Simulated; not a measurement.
input.yaml

```yaml
crystal:
  lattice:
    - [4.5490262517, 0.0, 0.0]
    - [-2.2745131259, 3.9395722965, 0.0]
    - [0.0, 0.0, 7.4285298646]
  atoms:
    - { symbol: Cs, position: [0.0, 0.0, 0.0] }
    - { symbol: H, position: [0.3333333333, 0.6666666667, 0.25] }
    - { symbol: Cs, position: [0.0, 0.0, 0.5] }
    - { symbol: H, position: [0.6666666667, 0.3333333333, 0.75] }
basis:
  ecutwfc: 420
kpoints:
  mp_grid: { grid: [9, 9, 6] }
hamiltonian:
  xc: pbe
scf:
  occupations: { method: gaussian, width: 0.02 }
output:
  forces: true
  stress: true
  eigenvalues: true
  populations: true
relax:
  adjacent_minimum: "off"
  f_tol: 0.01
  max_steps: 45
  cell: { stress_tol: 0.05 }
```

Run as
```bash
dft run input.yaml --threads 1 --pin off --max-ram 2560MiB --backend cpu --events-out ev --progress --plain --runs-dir out
```

All numbers below come from DFT PBE, scalar-relativistic, plane waves, PAW.

From the run's log, abridged (iterations and final results):

```
SCF iter   1: F=—  HF=-11373.731536 eV  |F-HF|=—  |Δ(HF+E_count)|=         —  Δρ=3.92e-4  dr2=2.88e-4  ethr=1.77e-3  ⟨swp⟩=7.6  Hψ=4446  notcnv=0
SCF iter   2: F=—  HF=-11373.732557 eV  |F-HF|=—  |Δ(HF+E_count)|=   1.02e-3  Δρ=2.30e-4  dr2=1.01e-4  ethr=1.44e-6  ⟨swp⟩=2.5  Hψ=1851  notcnv=0
SCF iter   3: F=—  HF=-11373.732815 eV  |F-HF|=—  |Δ(HF+E_count)|=   2.58e-4  Δρ=8.42e-5  dr2=1.72e-5  ethr=5.06e-7  ⟨swp⟩=2.0  Hψ=1180  notcnv=0
SCF iter   4: F=—  HF=-11373.732908 eV  |F-HF|=—  |Δ(HF+E_count)|=   9.30e-5  Δρ=2.16e-5  dr2=6.80e-7  ethr=8.62e-8  ⟨swp⟩=2.0  Hψ=1151  notcnv=0
SCF iter   5: F=-11373.732909 eV  HF=-11373.732909 eV  |F-HF|=1.61e-8  |Δ(HF+E_count)|=   8.15e-7  Δρ=5.39e-6  dr2=4.84e-8  ethr=3.40e-9  ⟨swp⟩=2.1  Hψ=1039  notcnv=0
SCF iter   6: F=-11373.732909 eV  HF=-11373.732909 eV  |F-HF|=5.91e-10  |Δ(HF+E_count)|=   2.85e-8  Δρ=1.41e-6  dr2=4.00e-9  ethr=2.42e-10  ⟨swp⟩=2.9  Hψ=2555  notcnv=0
SCF 1 converged in 6 iterations: F = -11373.732909 eV  dr2 = 4.00e-9
relax step   1: F+E_penalty+E_count = -11373.73290859 eV  Δ(F+E_penalty+E_count) = +0.000e0 eV  max|allowed force component| = 2.394e-19 eV/Å  Δτ_max = 0.0000 Å  P = +0.252 GPa  Ω = 133.128 Å³  (6 SCF iters, dr2 threshold 1.00e-7 eV, accepted)
Crystal: 4 atoms, lattice volume = 133.344 Å³
Basis set: ecut = 420 eV, 2623 PW (Γ), exchange–correlation on 64×64×100 points (8 copies of the dense FFT grid, shifted against one another)
Initial density: handed on by an earlier stage of this run
Initial wavefunctions: those handed on with the density
SCF iter   1: F=—  HF=-11373.780664 eV  |F-HF|=—  |Δ(HF+E_count)|=         —  Δρ=7.17e-4  dr2=8.83e-4  ethr=3.21e-6  ⟨swp⟩=2.4  Hψ=5803  notcnv=0
SCF iter   2: F=—  HF=-11373.781020 eV  |F-HF|=—  |Δ(HF+E_count)|=   3.57e-4  Δρ=4.23e-4  dr2=3.19e-4  ethr=3.21e-6  ⟨swp⟩=1.7  Hψ=899  notcnv=0
SCF iter   3: F=—  HF=-11373.781363 eV  |F-HF|=—  |Δ(HF+E_count)|=   3.43e-4  Δρ=5.58e-5  dr2=8.28e-6  ethr=1.60e-6  ⟨swp⟩=2.0  Hψ=1225  notcnv=0
SCF iter   4: F=-11373.781378 eV  HF=-11373.781378 eV  |F-HF|=6.63e-7  |Δ(HF+E_count)|=   1.44e-5  Δρ=1.04e-5  dr2=2.72e-7  ethr=2.00e-9  ⟨swp⟩=5.0  Hψ=3987  notcnv=0
SCF 2 converged in 4 iterations: F = -11373.781378 eV  dr2 = 2.72e-7
relax step   2: F+E_penalty+E_count = -11373.78137847 eV  Δ(F+E_penalty+E_count) = -4.847e-2 eV  max|allowed force component| = 1.807e-19 eV/Å  Δτ_max = 0.0000 Å  P = +0.098 GPa  Ω = 133.344 Å³  energy of the carried Pulay correction = -3.740e-5 eV  (4 SCF iters, dr2 threshold 4.00e-7 eV, accepted)
Crystal: 4 atoms, lattice volume = 133.245 Å³
Basis set: ecut = 420 eV, 2613 PW (Γ), exchange–correlation on 64×64×100 points (8 copies of the dense FFT grid, shifted against one another)
SCF iter   1: F=—  HF=-11373.790479 eV  |F-HF|=—  |Δ(HF+E_count)|=         —  Δρ=4.16e-4  dr2=2.93e-4  ethr=1.77e-6  ⟨swp⟩=2.0  Hψ=5621  notcnv=0
SCF iter   2: F=—  HF=-11373.790651 eV  |F-HF|=—  |Δ(HF+E_count)|=   1.72e-4  Δρ=2.47e-4  dr2=1.10e-4  ethr=1.47e-6  ⟨swp⟩=1.0  Hψ=672  notcnv=0
SCF iter   3: F=—  HF=-11373.790771 eV  |F-HF|=—  |Δ(HF+E_count)|=   1.20e-4  Δρ=3.75e-5  dr2=3.60e-6  ethr=5.48e-7  ⟨swp⟩=2.0  Hψ=1058  notcnv=0
SCF iter   4: F=-11373.790776 eV  HF=-11373.790776 eV  |F-HF|=1.23e-7  |Δ(HF+E_count)|=   5.11e-6  Δρ=1.08e-5  dr2=1.02e-7  ethr=2.00e-9  ⟨swp⟩=7.6  Hψ=3714  notcnv=0
SCF 3 converged in 4 iterations: F = -11373.790776 eV  dr2 = 1.02e-7
relax step   3: F+E_penalty+E_count = -11373.79077620 eV  Δ(F+E_penalty+E_count) = -9.398e-3 eV  max|allowed force component| = 2.846e-19 eV/Å  Δτ_max = 0.0000 Å  P = +0.035 GPa  Ω = 133.245 Å³  energy of the carried Pulay correction = -2.375e-5 eV  (4 SCF iters, dr2 threshold 4.00e-7 eV, accepted)
Crystal: 4 atoms, lattice volume = 133.423 Å³
Basis set: ecut = 420 eV, 2625 PW (Γ), exchange–correlation on 64×64×100 points (8 copies of the dense FFT grid, shifted against one another)
SCF iter   1: F=—  HF=-11373.790858 eV  |F-HF|=—  |Δ(HF+E_count)|=         —  Δρ=8.21e-5  dr2=1.35e-5  ethr=1.79e-7  ⟨swp⟩=3.3  Hψ=5305  notcnv=0
SCF iter   2: F=—  HF=-11373.790888 eV  |F-HF|=—  |Δ(HF+E_count)|=   2.98e-5  Δρ=3.55e-5  dr2=2.95e-6  ethr=6.76e-8  ⟨swp⟩=2.0  Hψ=977  notcnv=0
SCF iter   3: F=—  HF=-11373.790889 eV  |F-HF|=—  |Δ(HF+E_count)|=   1.65e-6  Δρ=9.77e-6  dr2=2.27e-7  ethr=1.47e-8  ⟨swp⟩=2.2  Hψ=816  notcnv=0
SCF iter   4: F=-11373.790890 eV  HF=-11373.790890 eV  |F-HF|=1.63e-8  |Δ(HF+E_count)|=   4.53e-7  Δρ=1.62e-6  dr2=7.39e-9  ethr=1.38e-10  ⟨swp⟩=3.4  Hψ=3208  notcnv=0
SCF 4 converged in 4 iterations: F = -11373.790890 eV  dr2 = 7.39e-9
relax step   4: F+E_penalty+E_count = -11373.79088985 eV  Δ(F+E_penalty+E_count) = -1.137e-4 eV  max|allowed force component| = 2.846e-19 eV/Å  Δτ_max = 0.0000 Å  P = +0.015 GPa  Ω = 133.423 Å³  energy of the carried Pulay correction = -5.225e-5 eV  (4 SCF iters, dr2 threshold 2.76e-8 eV, accepted)
Basis set: ecut = 420 eV, 2625 PW (Γ), exchange–correlation on 60×60×108 points (8 copies of the dense FFT grid, shifted against one another)
Initial wavefunctions: pseudopotential atomic-orbital guess (no wavefunctions were taken with the density)
SCF iter   1: F=—  HF=-11373.790673 eV  |F-HF|=—  |Δ(HF+E_count)|=         —  Δρ=1.23e-4  dr2=1.12e-6  ethr=3.85e-7  ⟨swp⟩=3.2  Hψ=6332  notcnv=0
SCF iter   2: F=—  HF=-11373.791234 eV  |F-HF|=—  |Δ(HF+E_count)|=   5.61e-4  Δρ=6.29e-5  dr2=2.84e-7  ethr=5.59e-9  ⟨swp⟩=2.0  Hψ=1086  notcnv=0
SCF iter   3: F=—  HF=-11373.791410 eV  |F-HF|=—  |Δ(HF+E_count)|=   1.76e-4  Δρ=2.69e-6  dr2=1.84e-9  ethr=1.42e-9  ⟨swp⟩=2.0  Hψ=1056  notcnv=0
SCF iter   4: F=—  HF=-11373.791410 eV  |F-HF|=—  |Δ(HF+E_count)|=   1.04e-7  Δρ=5.06e-7  dr2=2.44e-10  ethr=9.18e-12  ⟨swp⟩=2.0  Hψ=1073  notcnv=0
SCF iter   5: F=-11373.791410 eV  HF=-11373.791410 eV  |F-HF|=2.11e-10  |Δ(HF+E_count)|=   1.12e-8  Δρ=1.11e-7  dr2=2.02e-11  ethr=1.00e-12  ⟨swp⟩=5.0  Hψ=2522  notcnv=0
SCF 5 converged in 5 iterations: F = -11373.791410 eV  dr2 = 2.02e-11
SCF converged after 5 iterations
Free energy (F): -11373.791410 eV
Harris-Foulkes:  -11373.791410 eV  (|F-HF|=2.11e-10)
Internal energy: -11373.791410 eV  (E = F + TS)
E sigma→0 (E₀):  -11373.791410 eV
Fermi energy:    4.234614 eV
--- Per-component energies (eV) ---
  E_band       = -126.849694
  E_kinetic    = 310.403675
  E_local      = -557.050381  (includes V_loc(G=0)·N_el)
  E_nonlocal   = 62.758050
  E_hartree    = 187.859050
  E_xc         = -366.717940
  E_vxc        = -276.227739  (∫ρ·V_xc dr)
  E_paw        = -10134.221021  (= ΣΔE_a)
  E_vpaw       = -42.449342  (= ΣTr[D̂ρ^β])
  E_aug_tail   = -0.002114  (compensation charges beyond the density's cutoff)
  E_ewald      = -876.820730
  E_smearing   =  0.000000  (= −TS)
--- Forces (eV/Å), atoms counted from 1 ---
  atom   1  Cs     0.00000000     0.00000000     0.00000000
  atom   2  H      0.00000000     0.00000000     0.00000000
  atom   3  Cs     0.00000000     0.00000000     0.00000000
  atom   4  H      0.00000000     0.00000000     0.00000000
--- Stress (GPa, compression-positive) ---
        0.009188       0.000000       0.000000
        0.000000       0.009188       0.000000
        0.000000       0.000000       0.034499
  P = ⅓ Tr σ = 0.0176 GPa (0.176 kbar)
--- Band table (eV; the first three rows and the last of 48) ---
  k-point 0: bands = ["-18.4882", "-18.3774", "-5.9273", "-4.9872", "-4.9872", "-4.8649", "-4.8649", "-4.7384", "1.4380", "2.9348", "5.6696", "6.7215", "8.0156", "8.0156"]
  k-point 1: bands = ["-18.4809", "-18.3850", "-5.8590", "-4.9792", "-4.9792", "-4.8733", "-4.8733", "-4.8334", "1.5329", "2.8065", "5.8310", "6.7979", "8.0611", "8.0611"]
  k-point 2: bands = ["-18.4610", "-18.4057", "-5.6661", "-5.0783", "-4.9572", "-4.9572", "-4.8961", "-4.8961", "1.7861", "2.4987", "6.2194", "6.8662", "8.1924", "8.1924"]
  k-point 47: bands = ["-18.3626", "-18.3626", "-5.4304", "-5.4304", "-5.4021", "-5.4021", "-5.2121", "-5.2121", "2.5728", "2.5728", "6.5951", "6.5951", "8.3441", "8.3441"]
--- Relaxed structure (4 steps of the walk, 4 accepted, 1 SCFs on fresh bases) ---
  F+E_penalty+E_count = -11373.79141030 eV   max|allowed force component| = 3.072e-19 eV/Å   (the final SCF, on the basis selected at the relaxed cell)
  cell:  # Å, volume = 133.4233 Å³
    - [4.41955884, 0.0, 0.0]
    - [-2.20977942, 3.82745023, 0.0]
    - [0.0, 0.0, 7.88756919]
  atoms:
    - { symbol: Cs, position: [0.0, 0.0, 0.0] }
    - { symbol: H, position: [0.33333333, 0.66666666, 0.25] }
    - { symbol: Cs, position: [0.0, 0.0, 0.5] }
    - { symbol: H, position: [0.66666666, 0.33333333, 0.75] }
--- Löwdin populations: 4 sites ---
  site symbol q [e]
     0     Cs      8.3098
     1      H      1.6124
     2     Cs      8.3098
     3      H      1.6124
  spilling = 0.007776 (of n_electrons = 20.000000)
```

The relaxation met its thresholds.

The run took 39 s on 1 thread of Intel(R) Xeon(R) Platinum 8375C CPU @ 2.90GHz (Ice Lake), on a shared host, peak memory 0.46 GiB.